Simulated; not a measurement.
SiSnHF (chair-type functionalised monolayer) at its r2SCAN geometry, run in a plane-wave code at 4 levels of theory. The cell comes from a prototype generator: it can be a known phase or a hypothetical one. No magnetic order is allowed.

The LDA input:
```yaml
crystal:
  lattice:
    - [4.3532603433, 0.0, 0.0]
    - [-2.1766301717, 3.7700340466, 0.0]
    - [0.0, 0.0, 31.805466664]
  atoms:
    - { symbol: Si, position: [0.3333333333, 0.6666666667, 0.3252536535] }
    - { symbol: Sn, position: [0.6666666667, 0.3333333333, 0.3040973489] }
    - { symbol: H, position: [0.3333333333, 0.6666666667, 0.3723556242] }
    - { symbol: F, position: [0.6666666667, 0.3333333333, 0.2438276841] }
  periodic: [true, true, false]
kpoints:
  mp_grid: { grid: [12, 12, 1] }
  band_path:
    path: [[0.0, 0.0, 0.0], [0.5, 0.0, 0.0], [0.3333333333, 0.3333333333, 0.0]]
    npoints: 1
hamiltonian:
  xc: lda
scf:
  occupations: { method: fixed }
  n_extra_bands: 5
output:
  forces: true
  stress: true
  eigenvalues: true
```

Main results, then, where recorded, the levels near the gap in eV from the Fermi energy (columns number the bands from 0), one row a point of the path (Γ, M, K):
```
Crystal: 4 atoms, lattice volume = 521.989 Å³
Symmetry: 6 space group operations
Space group: P3m1 (ITA 156)
```
```
Basis set: ecut = 420 eV, 10265 PW (Γ)
Bands: 18, of which v1, the nominal top of the filled ones, is band 13 counted from 1 (12 counted from 0)
k-points: 19 of 144 (time reversal used)
Free energy (F): -7296.627951 eV
Fermi energy:    -6.492592 eV
--- Forces (eV/Å), atoms counted from 1 ---
  atom   1  Si      0.00000      0.00000    -0.33952
  atom   2  Sn      0.00000      0.00000    -0.04044
  atom   3  H       0.00000      0.00000      0.15405
  atom   4  F       0.00000      0.00000      0.22450
--- 2D stress c σ (N/m, compression-positive) ---
       -0.704409       0.000000       0.000000
        0.000000      -0.704409       0.000000
        0.000000       0.000000       0.000000
  P = ½ c Tr σ = -0.7044 N/m
```
```tsv
band_9	band_10	band_11	band_12	band_13	band_14	band_15
-3.008	-3.008	0.000	0.000	0.828	3.115	3.711
-3.408	-3.154	-2.412	-1.133	1.738	3.103	5.002
-3.609	-3.451	-2.340	-2.166	3.375	4.669	5.167
```

With LDA the gap is 0.83 eV and direct, at Γ.

Problem. Another run on the same cell gave
```
Basis set: ecut = 420 eV, 10265 PW (Γ)
Bands: 36, of which v1, the nominal top of the filled ones, is band 26 counted from 1 (25 counted from 0)
k-points: 19 of 144 (time reversal used)
Free energy (F): -7485.911862 eV
Fermi energy:    -5.781263 eV
--- Forces (eV/Å), atoms counted from 1 ---
  atom   1  Si      0.00000      0.00000    -0.07088
  atom   2  Sn      0.00000      0.00000      0.43506
  atom   3  H       0.00000      0.00000      0.16890
  atom   4  F       0.00000      0.00000    -0.53322
--- 2D stress c σ (N/m, compression-positive) ---
        0.589123       0.000000       0.000000
        0.000000       0.589123       0.000000
        0.000000       0.000000       0.000000
  P = ½ c Tr σ = 0.5891 N/m
```
```tsv
band_18	band_19	band_20	band_21	band_22	band_23	band_24	band_25	band_26	band_27	band_28	band_29	band_30	band_31
-3.526	-3.526	-3.461	-3.461	-0.623	-0.623	-0.436	-0.436	0.436	0.436	2.662	2.662	3.162	3.162
-3.910	-3.910	-3.633	-3.633	-2.962	-2.962	-1.654	-1.654	1.330	1.330	2.736	2.736	4.524	4.524
-4.034	-4.025	-3.992	-3.946	-2.914	-2.881	-2.708	-2.628	3.004	3.010	4.298	4.365	4.695	4.725
```
Which level of theory and mesh gave it?

Solution. It is PBE+SOC, on 12×12×1; the blocks that differ from the first input, but for the band path:
```yaml
hamiltonian:
  xc: pbe
scf:
  occupations: { method: fermi_dirac, width: 0.02 }
  n_extra_bands: 10
magnetization:
  noncollinear: true
  spin_orbit: true
```
PBE+SOC gives a direct gap of 0.87 eV at Γ. The mean in-plane stress at these positions is +0.59 N/m, compression counted positive.

r2SCAN. Against the first input these blocks differ (the band path and keys that only write files left aside):
```yaml
hamiltonian:
  xc: r2scan
```

```
Basis set: ecut = 500 eV, 13201 PW (Γ)
Bands: 18, of which v1, the nominal top of the filled ones, is band 13 counted from 1 (12 counted from 0)
k-points: 19 of 144 (time reversal used)
Free energy (F): -7502.886768 eV
Fermi energy:    -6.511100 eV
--- Forces (eV/Å), atoms counted from 1 ---
  atom   1  Si      0.00000      0.00000    -0.00694
  atom   2  Sn      0.00000      0.00000      0.00356
  atom   3  H       0.00000      0.00000      0.00172
  atom   4  F       0.00000      0.00000      0.00154
--- 2D stress c σ (N/m, compression-positive) ---
        0.005955       0.000000       0.000000
        0.000000       0.005955       0.000000
        0.000000       0.000000       0.000000
  P = ½ c Tr σ = 0.0060 N/m
```
```tsv
band_9	band_10	band_11	band_12	band_13	band_14	band_15
-3.211	-3.211	0.000	0.000	1.208	3.662	4.023
-3.571	-3.345	-2.637	-1.211	2.085	3.606	5.499
-3.708	-3.671	-2.570	-2.309	3.923	5.231	5.641
```

With r2SCAN the gap is 1.21 eV and direct, at Γ. The mean stress is close to zero (0.01 N/m).

Problem. In the first input these blocks are replaced (the band path and keys that only write files left aside):
```yaml
kpoints:
  mp_grid: { grid: [6, 6, 1] }
hamiltonian:
  xc: hse06
scf:
  occupations: { method: fixed }
  n_extra_bands: 10
magnetization:
  noncollinear: true
  spin_orbit: true
output:
  eigenvalues: true
```
What comes out?

Solution.
```
Basis set: ecut = 420 eV, 10265 PW (Γ)
Bands: 36, of which v1, the nominal top of the filled ones, is band 26 counted from 1 (25 counted from 0)
k-points: 7 of 36 (time reversal used)
Exchange kernel: α = 0.2500, screened, ω = 0.2079 Å⁻¹, Wigner–Seitz truncation, v(0) = 1046.8922 eV·Å³, q-mesh 6×6×1
hybrid outer 1: dexx = +9.182e-3 eV, tail = 4.50e-5 eV
hybrid outer 2: dexx = +5.929e-7 eV, tail = 2.73e-8 eV, Δε = 4.38e-3 eV
Free energy (F): -7486.103594 eV
Fermi energy:    -6.719150 eV
```
```tsv
band_18	band_19	band_20	band_21	band_22	band_23	band_24	band_25	band_26	band_27	band_28	band_29	band_30	band_31
-4.095	-4.095	-3.777	-3.777	-0.215	-0.215	0.000	0.000	1.520	1.520	3.934	3.934	4.377	4.377
-4.235	-4.235	-4.195	-4.195	-3.170	-3.170	-1.392	-1.392	2.415	2.415	3.980	3.980	5.836	5.836
-4.432	-4.369	-4.280	-4.276	-3.092	-3.049	-2.751	-2.628	4.326	4.331	5.476	5.538	6.109	6.132
```
HSE06+SOC gives a direct gap of 1.52 eV at Γ.

Small level splittings and stresses of the hybrids carry the error of their coarser meshes.

Totals of different functionals, or with and without spin-orbit coupling, can't be compared.

Only the levels marked +SOC include spin-orbit coupling.

The meshes of the hybrids are coarse, so their gaps aren't converged to the digits shown.

Run times: 7 timed runs behind this (inputs of 4 atoms) took 7.5 s to 11 min of wall time each (median 21 s), on 4 threads of Arm Neoverse V2. Of these: LDA single point, 7.5 s; PBE band structure, 12 s; r2SCAN single point, 16 s; PBE relaxation, 21 s; r2SCAN relaxation, 34 s. Launch command: `dft run input.yaml --threads 4 --pin off --max-ram 5529MiB --backend cpu --events-out ev --progress --plain --runs-dir out`. Each time covers all that its run computed. The hosts were shared with other jobs. The program was a development build.
